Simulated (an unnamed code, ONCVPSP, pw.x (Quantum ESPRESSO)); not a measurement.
# From atom to crystal: ONCV potential for Be

- Element: Be (Z = 4)
- Generator: ONCVPSP 4.0.1.1 (patched build)
- Type: optimised norm-conserving Vanderbilt (ONCV)
- Functional: PBEsol
- Relativity: scalar-relativistic
- Frozen core: [He]
- Valence charge: 2
- Reference configuration: 2s2
- Partial waves: 2s: rc 2.00 bohr, ncon 5, nbas 10, qcut 3.6 1/bohr, 2 projectors, debl 1.1 Ha; p scattering state at 0.34 Ha: rc 1.95 bohr, ncon 3, nbas 6, qcut 4.4 1/bohr, 3 projectors, debl 3.4 Ha; d scattering state at 0.05 Ha: rc 1.85 bohr, ncon 3, nbas 7, qcut 6 1/bohr, 2 projectors, debl 1 Ha
- Local potential: polynomial inside 1.60 bohr (lpopt 5, dvloc0 0 Ha)
- Core correction: Teter function, fcfact 2, rcfact 1.05

In the p channel the program set the typed energies aside and used 0.050, 3.450, 6.850 Ha.

Atomic tests: cutoffs needed: 5.3 Ha and 14 Ha (the cutoffs (Ha) at which the residual kinetic energy of the hardest occupied pseudo-wave falls to 1 and 0.1 mHa per electron) The cutoffs count occupied waves only; projector 2 of the p channel, the hardest unoccupied one, needs 34 Ha at the loose tolerance.; ghost test: no bound ghost flagged; no localised positive-energy state flagged; configuration tests: 1 of 4 tests not solved or not reliable.

Crystal test: fcc Be in pw.x 7.5, no spin, 18³ k-points, Fermi–Dirac smearing 0.01 Ry, cutoffs 50/200 Ry. The reference is all-electron LAPW (unnamed code) with the same functional, mesh and smearing; V0 and B0 come from Birch–Murnaghan fits to the pressures at five volumes. Errors are pseudo minus all-electron; Δ is the rms difference of the E(V) curves that follow from these fits, minima aligned, over ±6 % about the mean V0. Mesh and smearing are coarse, so the numbers serve the comparison and aren't converged zero-temperature values; the lattice is a test structure that the element need not adopt.

| V (Å³/atom) | P all-electron (GPa) | P pseudo (GPa) |
| --- | --- | --- |
| 7.446 | 6.20 | 1.71 |
| 7.642 | 2.70 | -1.43 |
| 7.838 | -0.43 | -4.23 |
| 8.034 | -3.24 | -6.75 |
| 8.230 | -5.76 | -9.00 |

All-electron: a0 = 3.149 Å (V0 = 7.81 Å³/atom), B0 = 120.1 GPa.

Pseudopotential: mean pressure error (GPa): -3.83; a0 (Å): 3.114; a0 error (%): -1.12; B0 error (%): +0.1; Δ (meV/atom): 6.8. This is a poor potential for the solid. Atomic configuration tests: 1 of 4 tests not solved or not reliable.

**Question.** At the middle volume, how do free energy and pressure move when the wave cutoff is lowered (ecutrho kept at four times it)?

**Answer.**

| cutoff (Ry) | shift of F (meV/atom) | shift of P (GPa) |
| --- | --- | --- |
| 22 | +3.8 | +0.10 |
| 30 | +2.4 | +0.12 |
| 40 | +1.8 | +0.06 |

The run at the middle volume (195 k-points, 5 iterations) took about 6 s on one core of a shared host (Neoverse-N1, 64 threads, 124 GiB, load 55).
